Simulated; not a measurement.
**How far is this GaN from the hull?**

All numbers below come from an electronic-structure code, DFT PBE, scalar-relativistic, plane waves, PAW. Settings: cutoff 420 eV, Γ-centred meshes spaced at most about 0.3 Å⁻¹, and about 0.25 Å⁻¹ or finer for metals (2π included), Gaussian smearing. No spin polarisation.

The zero of energy is the elements' standard structures at the same level (N₂ as a molecule); no fitted shifts are applied.

These are static total energies at zero pressure.

The competitors are the elements and 1 reference phase of this chemical system (from databases or known types: GaN), relaxed at the same level; other known phases may be missing.

The candidate was reached from: 4-connected net, two elements alternating.

```xyz
8
Lattice="2.2088 -2.1853 0.0000 2.2088 2.1853 0.0000 -0.7096 0.0000 9.9781" Properties=species:S:1:pos:R:3 pbc="T T T"
Ga   -0.3548    0.0000    4.9890
Ga    0.0000    0.0000    0.0000
Ga    1.6766   -0.1845    7.4836
Ga    2.0314    0.1845    2.4945
N     0.9299   -0.8943    3.6847
N     3.1329   -0.8943    1.3044
N     2.7781    0.8943    6.2934
N     0.5751    0.8943    8.6737
```

Question: Is it stable, and against what?

Answer: Not the lowest form: another structure of the same formula lies lower. Its formation energy is -0.024 eV/atom. The lowest competing phase at this composition is this:

```tsv
phase	space group	source	share of atoms	ΔE_f (eV/atom)
GaN	P6_3mc (No. 186)	Materials Project	1.0000	-0.443
```

The candidate lies 0.42 eV/atom above this phase. The candidate matches no cell in the subsets of the Crystallography Open Database and the Materials Project at hand. The margin is far too high for a likely synthesis.
